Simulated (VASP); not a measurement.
# WS₂: band structure

WS₂, sheet, 3 atoms in the cell. LDA; PAW potentials S, W_sv (LDA set).

What the run is for: bands; k points a path segment: 32; Route: KPOINTS_OPT.

## Input

INCAR:
```
GGA      = CA             # functional
LDIPOL   = True         
IDIPOL   = 3            
DIPOL    = 0.5 0.5 0.500
ISMEAR   = 0              # smearing method
SIGMA    = 0.03           # smearing width, eV
LWAVE    = False          # write WAVECAR
LCHARG   = False          # write CHGCAR
NBANDS   = 36             # bands
PREC     = Accurate       # precision mode
LASPH    = True           # aspherical terms in the spheres
LREAL    = False          # projectors in reciprocal space
ALGO     = Normal         # electronic algorithm
EDIFF    = 1E-7           # SCF threshold, eV
NELM     = 120            # most SCF steps
GGA_COMPAT= False        
ENCUT    = 520            # plane-wave cutoff, eV
EFERMI   = MIDGAP       
LMAXMIX  = 4              # l up to which the mixer works
NELMDL   = -8            
```

KPOINTS:
```
Automatic mesh
0
Gamma
  10 10 1
  0 0 0
```

KPOINTS_OPT:
```
path GMKGALHA,LM,KH
32
line-mode
reciprocal
 0.0000000000  0.0000000000  0.0000000000  G
 0.5000000000  0.0000000000  0.0000000000  M

 0.5000000000  0.0000000000  0.0000000000  M
 0.3333333333  0.3333333333  0.0000000000  K

 0.3333333333  0.3333333333  0.0000000000  K
 0.0000000000  0.0000000000  0.0000000000  G

 0.0000000000  0.0000000000  0.0000000000  G
 0.0000000000  0.0000000000  0.5000000000  A

 0.0000000000  0.0000000000  0.5000000000  A
 0.5000000000  0.0000000000  0.5000000000  L

 0.5000000000  0.0000000000  0.5000000000  L
 0.3333333333  0.3333333333  0.5000000000  H

 0.3333333333  0.3333333333  0.5000000000  H
 0.0000000000  0.0000000000  0.5000000000  A

 0.5000000000  0.0000000000  0.5000000000  L
 0.5000000000  0.0000000000  0.0000000000  M

 0.3333333333  0.3333333333  0.0000000000  K
 0.3333333333  0.3333333333  0.5000000000  H
```

POSCAR:
```
WS2
1.0
    3.1580000000      0.0000000000      0.0000000000
   -1.5790000000     -2.7349082252      0.0000000000
    0.0000000000      0.0000000000    -19.1303570000
S W
2 1
Direct
    0.0000000000      0.0000000000      0.4181835185
    1.0000000000      1.0000000000      0.5818164815
    0.6666666667      0.3333333333      0.5009826354
```

Commands:
```
cat potpaw_LDA.64/S/POTCAR potpaw_LDA.64/W_sv/POTCAR > POTCAR
mpirun -np 1 vasp_std > vasp.out
```

## Result

- Smallest gap over path and mesh (eV): 1.889
- Fermi level (eV): -0.885

Limits: LDA gaps are mostly well below measured ones; spin-orbit coupling is off, though it shifts bands of the heavy elements by a tenth of an eV or more; the sheet's bonds weren't relaxed; path segments along the third axis mean nothing for it.

VASP 6.6.1 took 374 s on 1 core (Intel Xeon 6975P-C (Granite Rapids)), a shared host.
